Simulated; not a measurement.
# CaSnO3: from a guess to a relaxed structure, part 2 of 2

The task: take a trial cell of CaSnO3 to zero force and stress.

DFT PBE, scalar-relativistic, plane waves, PAW. Earlier steps stand in the parts before.

### 5 Changed: starting moments, scf.algorithm direct_min, spin_polarized true

input.yaml reads:

```yaml
crystal:
  lattice:
    - [4.0623789469, 0.0, 0.0]
    - [0.0, 4.0623789469, 0.0]
    - [0.0, 0.0, 4.0623789469]
  atoms:
    - { symbol: Ca, position: [0.5, 0.5, 0.5], spin: 0.2 }
    - { symbol: Sn, position: [0.0, 0.0, 0.0], spin: 0.2 }
    - { symbol: O, position: [0.0, 0.0, 0.5], spin: 0.2 }
    - { symbol: O, position: [0.5, 0.0, 0.0], spin: 0.2 }
    - { symbol: O, position: [0.0, 0.5, 0.0], spin: 0.2 }
basis:
  ecutwfc: 420
kpoints:
  mp_grid: { grid: [8, 8, 8] }
hamiltonian:
  xc: pbe
scf:
  occupations: { method: gaussian, width: 0.02 }
  algorithm: direct_min
output:
  forces: true
  eigenvalues: true
  stress: true
magnetization:
  spin_polarized: true
```

Started as:

```sh
> dft run input.yaml --threads 1 --pin off --max-ram 2560MiB --backend cpu --events-out ev --progress --plain --runs-dir out
```

Output:

```text
Warning: RAYON_NUM_THREADS=1 ignored (pool sized by the plan → 1); use --threads N
Engine: dft, x86_64-unknown-linux-gnu
Pseudopotentials: kind: paw
Pseudopotential: Ca, paw, valence charge 10, recommended cutoff 420 eV (normal), Ca.paw
Pseudopotential: Sn, paw, valence charge 14, recommended cutoff 420 eV (normal), Sn.paw
Pseudopotential: O, paw, valence charge 6, recommended cutoff 420 eV (normal), O.paw
Functional definition: PBE
  parameter kappa = 0.804
  parameter beta = 0.06672455060314922
  exchange = pbe_x(kappa = kappa, mu = beta*pi^2/3)
  correlation = pbe_c(beta = beta)
Crystal: 5 atoms, lattice volume = 67.041 Å³
Basis set: ecut = 420 eV, 1357 PW (Γ), exchange–correlation on 60×60×60 points (8 copies of the dense FFT grid, shifted against one another)
Bands: 27, of which v1, the nominal top of the filled ones, is band 21 counted from 1 (20 counted from 0)
Symmetry: 48 space group operations
Space group: Pm-3m (ITA 221), of the structure as read, at distance tolerance 4.1e-5 Å
Magnetic group: BNS 221.92 (UNI 1594), of the structure as read, at distance tolerance 4.1e-5 Å
k-points: 35 of 512
Non-local potential: Ca, projectors of the file, l = 0: 3, l = 1: 2, l = 2: 2
Non-local potential: Sn, projectors of the file, l = 0: 2, l = 1: 2, l = 2: 2, l = 3: 2
Non-local potential: O, projectors of the file, l = 0: 2, l = 1: 2, l = 2: 1
PAW form: soft (Blöchl's): semilocal exchange-correlation on the pseudo side does not see the compensation charge
PAW one-centre angular grid: Ca, 110 points (default); XC on 64 Gauss nodes
PAW one-centre angular grid: Sn, 590 points (default); XC on 64 Gauss nodes
PAW one-centre angular grid: O, 110 points (default); XC on 64 Gauss nodes
Initial density: superposition of atomic densities (chi_scale 0.1, normalization cell, long waves kept (reshape's long-wave potential 0.01 eV rms))
Starting moments: Σ|m| = 1 μB on 5 of 5 sites
Initial wavefunctions: pseudopotential atomic-orbital guess
Functional: x = pbe(κ = 0.804, μ = 0.2195149727645171), c = pbe(β = 0.06672455060314922)
iter 1 solved again at ethr=5.96e-3 eV; its pass at ethr=1.00e-1 eV (dr2=2.50e0 eV) is discarded
SCF iter   1: F=—  HF=-9546.957915 eV  |F-HF|=—  |Δ(HF+E_count)|=         —  Δρ=4.08e-2 (↑3.00e-2 ↓4.08e-2)  dr2=2.58e0  dr2_m=1.37e-1  M=0.000 μB ∫|m|=0.118 μB  β_m=0.30  ethr=5.96e-3  ⟨swp⟩=3.9  Hψ=10395  notcnv=17
preconditioner: auto → Resta (q_TF=auto, 2.524 Å⁻¹)  ε∞=4.1  [insulator: Δε(μ)=1.643 eV  Ē_g=16.288 eV  σ=0.020 eV  W_gap=1.00  n_scr=18 (ndim 8)  ℏωp=28.7 eV  f_vac=0.000  D(μ)=0.00/eV (n_scr^D=0)  ε∞_Penn≈4.1]
spin=Collinear: Resta preconditioning applied to the charge; magnetization (m = ρ↑ − ρ↓) channel mixes plain (no charge-response kernel on spin).
SCF iter   2: F=—  HF=-9546.521492 eV  |F-HF|=—  |Δ(HF+E_count)|=   4.36e-1  Δρ=2.91e-2 (↑2.14e-2 ↓2.91e-2)  dr2=1.29e0  dr2_m=7.09e-2  M=0.000 μB ∫|m|=0.094 μB  β_m=0.30  ethr=5.96e-3  ⟨swp⟩=3.9  Hψ=4232  notcnv=1  defer=5
iter 3 solved again at ethr=1.19e-4 eV; its pass at ethr=3.07e-3 eV (dr2=5.02e-2 eV) is discarded
SCF iter   3: F=—  HF=-9546.157515 eV  |F-HF|=—  |Δ(HF+E_count)|=   3.64e-1  Δρ=1.09e-2 (↑1.09e-2 ↓9.08e-3)  dr2=4.85e-2  dr2_m=3.73e-2  M=0.000 μB ∫|m|=0.069 μB  β_m=0.30  ethr=1.19e-4  ⟨swp⟩=4.3  Hψ=9424  notcnv=2  defer=9
SCF iter   4: F=—  HF=-9546.168574 eV  |F-HF|=—  |Δ(HF+E_count)|=   1.11e-2  Δρ=7.66e-3 (↑7.66e-3 ↓5.97e-3)  dr2=1.82e-2  dr2_m=1.95e-2  M=0.000 μB ∫|m|=0.056 μB  β_m=0.30  ethr=1.15e-4  ⟨swp⟩=2.7  Hψ=3832  notcnv=0  defer=11
SCF iter   5: F=—  HF=-9546.178028 eV  |F-HF|=—  |Δ(HF+E_count)|=   9.45e-3  Δρ=4.42e-3 (↑3.91e-3 ↓4.42e-3)  dr2=1.06e-3  dr2_m=1.03e-2  M=0.000 μB ∫|m|=0.044 μB  β_m=0.30  ethr=4.34e-5  ⟨swp⟩=5.0  Hψ=5262  notcnv=0  defer=16
SCF iter   6: F=—  HF=-9546.179955 eV  |F-HF|=—  |Δ(HF+E_count)|=   1.93e-3  Δρ=3.06e-3 (↑3.01e-3 ↓3.06e-3)  dr2=3.22e-4  dr2_m=5.54e-3  M=0.000 μB ∫|m|=0.034 μB  β_m=0.30  ethr=2.53e-6  ⟨swp⟩=3.4  Hψ=4209  notcnv=0  defer=8
SCF iter   7: F=—  HF=-9546.181173 eV  |F-HF|=—  |Δ(HF+E_count)|=   1.22e-3  Δρ=2.32e-3 (↑2.32e-3 ↓2.11e-3)  dr2=7.70e-5  dr2_m=2.99e-3  M=0.000 μB ∫|m|=0.027 μB  β_m=0.30  ethr=7.66e-7  ⟨swp⟩=3.6  Hψ=4652  notcnv=0  defer=2
Mixer restart at iter 7: flushing history
spin-set hold released at iteration 7 (site moments contracting): the magnetisation degrees of freedom join the quasi-Newton model from the next iteration; the mixer history was flushed
SCF iter   8: F=—  HF=-9546.181698 eV  |F-HF|=—  |Δ(HF+E_count)|=   5.25e-4  Δρ=1.66e-3 (↑1.66e-3 ↓1.60e-3)  dr2=2.90e-5  dr2_m=1.63e-3  M=0.000 μB ∫|m|=0.021 μB  ethr=1.83e-7  ⟨swp⟩=3.3  Hψ=3968  notcnv=0  defer=1
Mixer restart at iter 8: flushing history
SCF iter   9: F=—  HF=-9546.182342 eV  |F-HF|=—  |Δ(HF+E_count)|=   6.44e-4  Δρ=2.37e-4 (↑2.37e-4 ↓2.26e-4)  dr2=1.09e-6  dr2_m=3.27e-5  M=0.000 μB ∫|m|=0.005 μB  ethr=6.91e-8  ⟨swp⟩=5.0  Hψ=5726  notcnv=0  defer=1
SCF iter  10: F=—  HF=-9546.182363 eV  |F-HF|=—  |Δ(HF+E_count)|=   2.10e-5  Δρ=1.40e-5 (↑1.19e-5 ↓1.40e-5)  dr2=9.22e-8  dr2_m=7.50e-8  M=0.000 μB ∫|m|=0.000 μB  ethr=2.60e-9  ⟨swp⟩=4.0  Hψ=5292  notcnv=0
SCF iter  11: F=—  HF=-9546.182363 eV  |F-HF|=—  |Δ(HF+E_count)|=   1.90e-8  Δρ=9.90e-7 (↑9.90e-7 ↓4.68e-7)  dr2=7.19e-10  dr2_m=1.92e-10  M=0.000 μB ∫|m|=0.000 μB  ethr=2.20e-10  ⟨swp⟩=3.0  Hψ=3837  notcnv=0
SCF iter  12: F=-9546.182363 eV  HF=-9546.182363 eV  |F-HF|=3.27e-11  |Δ(HF+E_count)|=  5.97e-10  Δρ=1.94e-7 (↑1.15e-7 ↓1.94e-7)  dr2=3.85e-11  dr2_m=2.98e-12  M=0.000 μB ∫|m|=0.000 μB  ethr=1.71e-12  ⟨swp⟩=4.4  Hψ=5511  notcnv=0
SCF iter  13: F=-9546.182363 eV  HF=-9546.182363 eV  |F-HF|=3.27e-11  |Δ(HF+E_count)|=  3.64e-12  Δρ=1.98e-7 (↑1.15e-7 ↓1.98e-7)  dr2=3.95e-11  dr2_m=3.16e-12  M=0.000 μB ∫|m|=0.000 μB  ethr=1.00e-12  ⟨swp⟩=4.8  Hψ=5978  notcnv=0
SCF 1 converged in 13 iterations: F = -9546.182363 eV  dr2 = 3.95e-11
WARN: the starting moments were not kept: the SCF closed with an absolute magnetisation of 1.6e-6 μB, where they sum to 1 μB in size (5 sites). That is at most 0.1 of that sum. Measured as dr2_m measures the in/out step, that magnetisation stands 4.7e-13 eV from none, at or under the dr2_threshold of 1.0e-7 eV: it is no larger than a step whose dr2_m would equal this threshold. The system may hold no moment; this SCF shows only that its start led to no more than that. To try another start: raise the starting moments (crystal.atoms[].spin, magnetization.per_species, magnetization.initial_magnetization, or on a non-collinear deck that types none of these the spinor_matrix: blocks that start its atoms; where the total moment is fixed, keep their sum and leave initial_magnetization as it is; typed ones take the place of any that the run laid by itself, positive ones on a crystal's lanthanoids without a Hubbard term where scf.initial_density.shell_occupations: [] is typed) or, if the notice of its spin-set hold's release reads "site moments contracting" or "site moments show no strong build", lengthen the hold (scf.mixing.spin_hold: { on: { confirm: 4 } }). Each may lead to a state that holds a moment. A second SCF, from the converged charge density, with the starting moments and any scf.initial_density.shell_occupations laid on it anew, would have followed, and was not run: the deck does not ask for one (magnetization.retry_lost_moments is false, the default). To let it run, set magnetization.retry_lost_moments: true and run the deck again, where that key's refused combinations let it; where memory then withholds it, that run's warning says so.
SCF converged after 13 iterations
Magnetization: 0.0000 μB (21.0000 up, 21.0000 down)
Absolute magnetization: 0.0000 μB (∫|ρ↑−ρ↓|, with the PAW one-centre terms)
Spin contamination: 0.0000 ħ² per cell (⟨S²⟩ above its minimum at these occupations)
Per-site moments (μB) at R_I (Å): [(-1.0119233969076352e-7, 1.184920976704763), (-1.671832096020792e-9, 0.8378656577981249), (2.4157187705407765e-7, 0.8378656577981249), (2.4157187707419584e-7, 0.8378656577981249), (2.415718770699603e-7, 0.8378656577981249)]
Free energy (F): -9546.182363 eV
Harris-Foulkes:  -9546.182363 eV  (|F-HF|=3.27e-11)
Internal energy: -9546.182363 eV  (E = F + TS)
E sigma→0 (E₀):  -9546.182363 eV
Fermi energy:    9.248215 eV
--- Per-component energies (eV) ---
  E_band       = -187.409500
  E_kinetic    = 993.049868
  E_local      = -2509.725299  (includes V_loc(G=0)·N_el)
  E_nonlocal   = 178.305542
  E_hartree    = 1122.827871
  E_xc         = -739.142344
  E_vxc        = -548.220791  (∫ρ·V_xc dr)
  E_paw        = -5481.634140  (= ΣΔE_a)
  E_vpaw       = -546.481788  (= ΣTr[D̂ρ^β])
  E_aug_tail   = 0.007323  (compensation charges beyond the density's cutoff)
  E_ewald      = -3109.871185
  E_smearing   = -0.000000  (= −TS)
  E_closure    = -0.000000  (closes the sum)
  Σ components = -9546.182363   (vs F -9546.182363, Δ=0.00e0)
--- Forces (eV/Å), atoms counted from 1 ---
  atom   1  Ca     0.00000000    -0.00000000    -0.00000000
  atom   2  Sn     0.00000000    -0.00000000    -0.00000000
  atom   3  O      0.00000000    -0.00000000     0.00000000
  atom   4  O      0.00000000     0.00000000     0.00000000
  atom   5  O      0.00000000    -0.00000000     0.00000000
  max |Σ_I F_I| component: 4.31e-29 eV/Å
--- Stress (GPa, compression-positive) ---
       -0.013395      -0.000000       0.000000
       -0.000000      -0.013395       0.000000
        0.000000       0.000000      -0.013395
  P = ⅓ Tr σ = -0.0134 GPa (-0.134 kbar)
--- Band table (eV; the first three rows and the last of 70) ---
  k-point 0 ↑: bands = ["-31.2355", "-12.1753", "-12.1753", "-12.1753", "-12.1238", "-12.1238", "-11.1482", "-11.1482", "-11.1482", "-9.6183", "-6.1791", "-6.1791", "3.4950", "3.4950", "3.4950", "7.5003", "7.5003", "7.5003", "7.5725", "7.5725", "7.5725", "9.9493", "13.0449", "13.0449", "13.4866", "14.1446", "14.1446"]
  k-point 1 ↑: bands = ["-31.2351", "-12.2162", "-12.1752", "-12.1752", "-12.1232", "-12.0516", "-11.1500", "-11.1500", "-11.1481", "-9.5421", "-6.3893", "-6.1759", "3.5315", "3.5315", "3.5592", "7.1897", "7.3982", "7.4515", "7.4515", "7.5445", "7.5445", "10.5502", "13.1837", "13.2211", "13.7688", "14.1626", "14.2702"]
  k-point 2 ↑: bands = ["-31.2340", "-12.2765", "-12.1750", "-12.1750", "-12.1217", "-11.9092", "-11.1545", "-11.1545", "-11.1478", "-9.3127", "-6.9372", "-6.1682", "3.6220", "3.6220", "3.7248", "6.5294", "7.1701", "7.3319", "7.3319", "7.4781", "7.4781", "11.8235", "13.5358", "13.6311", "14.2070", "14.5511", "14.5798"]
  k-point 34 ↓: bands = ["-31.2269", "-12.2292", "-12.2292", "-12.2292", "-11.4516", "-11.4516", "-11.1739", "-11.1739", "-11.1739", "-8.1497", "-8.1497", "-8.1497", "-0.4640", "5.6589", "5.6589", "5.6589", "7.8704", "7.8704", "8.5468", "8.5468", "8.5468", "13.3978", "13.3978", "13.3978", "14.9803", "14.9803", "15.9011"]
```

Run time: 43 s. Hardware: 1 thread of AMD EPYC 7R43 (Zen 3), shared host; peak memory 0.6 GiB.

| run | ending | energy change | pressure (GPa) | gap (eV) | force (eV/Å) | cycles | time |
| --- | --- | --- | --- | --- | --- | --- | --- |
| step 4 | converged | 0 | 0.0 | 1.40 | 0.00 | - | 14 s |
| variant | converged | 0.0 meV/atom | 0.0 | 1.40 | 0.00 | 13 | 43 s |

With the changed spin polarisation and solver the energy stays within 0.5 meV/atom: no moment survives, so both runs end on the same non-magnetic state.

### 6 What came out

This closing draws on all 2 parts. Changes of volume or cell count from the first structure of part 1.

| quantity | value |
| --- | --- |
| symmetry at the end (tolerance 0.02 Å) | space group Pm-3m (No. 221) |
| conventional cell | a = 4.062 Å, b = 4.062 Å, c = 4.062 Å, α = 90.00°, β = 90.00°, γ = 90.00° |
| volume | 13.41 Å³/atom |
| energy over the elements (uncorrected; H, N, O, F and Cl as molecules), grey Sn | -2.04 eV/atom |
| gap on the mesh | 1.40 eV |

What this shows: The space group Pm-3m (No. 221) is kept, and the volume per atom grows by 4.4 % from the first guess. It lies below the elements, which doesn't yet make it stable: competing phases were not computed in this session. No finished test with a distortion of lower symmetry is shown, so the end may be a saddle point.
